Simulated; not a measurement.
Polymorphs of In₄PtSe

Computed with DFT PBE, scalar-relativistic, plane waves, PAW. Settings: cutoff 420 eV, Γ-centred meshes spaced at most about 0.3 Å⁻¹, and about 0.25 Å⁻¹ or finer for metals (2π included), Gaussian smearing. No spin polarisation.

Energies over the elements count from the elements' standard structures at the same level, with no fitted energy shifts.

All energies are static (0 K, no zero-point motion). Larger cells and other orderings weren't all tried, so the list isn't exhaustive. The k mesh leaves some 4 meV/atom of noise in the energy of each metallic cell. These runs have no spin–orbit coupling, which can matter for Pt. The reference form of Se is held partly by dispersion forces, which this level lacks.

Invented guesses were relaxed alike, and ends that match in structure were merged. ΔE counts from the first row. Coordination counts In or Pt atoms around Se (for each partner element, those within 1.25 times its shortest distance or 1.15 times the sum of covalent radii, where it is the nearest in units of that sum or under 1.3; the shortest distance is added where it is long for a bond).

| # | reached from | type and space group | atoms | Å³/atom | coordination | ΔE (meV/atom) | gap on mesh (eV) |
| --- | --- | --- | --- | --- | --- | --- | --- |
| 1 | a cell proposed by chemical analogy | P4/mmm (No. 123) | 6 | 26.6 | Se 8 from 3.1 Å | 0 | 0.00 |
| 2 | a cell proposed by chemical analogy | P-3m1 (No. 164) | 6 | 26.2 | Se 6 | 8 | 0.00 |
| 3 | NbMoSe4 type (P-6m2) | P-6m2 (No. 187) | 6 | 25.7 | Se 6 | 32 | 0.00 |
| 4 | a cell proposed by chemical analogy | P4/mcc (No. 124) | 12 | 24.0 | Se 8 from 3.2 Å | 104 | 0.00 |

The lowest: Space group P4/mmm (No. 123), tetragonal, a = 4.730 Å, c = 7.136 Å. Around In lie 2 Pt at 2.84 Å, 2 Se at 3.10 Å, 1 In at 3.14 Å and 4 In at 3.34 Å; Pt has 8 In at 2.84 Å; Se is surrounded by 8 In at 3.10 Å. Its energy over the elements is −0.28 eV/atom. Whether it is stable depends on the other phases of the system, which aren't compared here. An observed structure of this formula, if there is one, may be missing.

```
In Pt Se
1.0
     4.72962    0.00000    0.00000
     0.00000    4.72962    0.00000
     0.00000    0.00000    7.13584
In Pt Se
4 1 1
Direct
  0.00000 0.50000 0.78001
  0.50000 0.00000 0.78001
  0.00000 0.50000 0.21999
  0.50000 0.00000 0.21999
  0.00000 0.00000 0.00000
  0.50000 0.50000 0.50000
```

The second: Space group P-3m1 (No. 164), trigonal, a = 4.013 Å, c = 11.291 Å. Around In on its first site lie 3 Pt at 2.74 Å and 3 In at 3.31 Å; In on its second site has 3 Se at 2.95 Å and 3 In at 3.31 Å; Pt has 6 In at 2.74 Å; Se is surrounded by 6 In at 2.95 Å. Counting In or Pt atoms around Se, the first has Se 8 from 3.1 Å and the second has Se 6. Cells relaxed within their symmetry can be saddle points. Some types were kept out of the candidates beforehand, so the set may lack a known form.
